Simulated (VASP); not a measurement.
GePd:

```
Ge Pd
1.0
     3.17167    0.00000    0.00000
     0.00000    3.17167    0.00000
     0.00000    0.00000    3.17167
Ge Pd
1 1
Direct
  0.00000 0.00000 0.00000
  0.50000 0.50000 0.50000
```

The cell was built by a generator and needn't be a form met in nature.

Base run:

```yaml
Program: VASP 6.6.1
Functional: PBE
Potentials_or_basis: VASP PAW PBE potentials, release 64 (Ge_d, Pd)
Cutoff: 520 eV
k_mesh: 8 × 8 × 8
Occupations: fermi-dirac, width 0.05 eV
Spin: no spin polarisation
Hubbard_terms: Pd d U = 2 eV
```

Its results: band gap on the k mesh none (metal or under the smearing width); pressure -1.6 GPa.

The run is repeated on the same cell with these changes: hubbard terms from Pd d U = 2 eV to Pd d U = 5 eV. What comes out?

Band gap on the k mesh none (metal or under the smearing width); pressure -4.5 GPa.

Caveats: U without spin polarisation on a metal has little footing; the U is typed as a test and isn't derived for this compound.

Not every run made on this cell is shown here.

Of two timed runs behind this (PBE+U single point; inputs of 2 atoms), the shorter needed 6.7 s of wall time and the longer 7 s, on one MPI rank of Intel Xeon Platinum 8488C (Sapphire Rapids). Launch command: `mpirun -np 1 vasp_std > vasp.out`. The hosts were shared with other jobs.
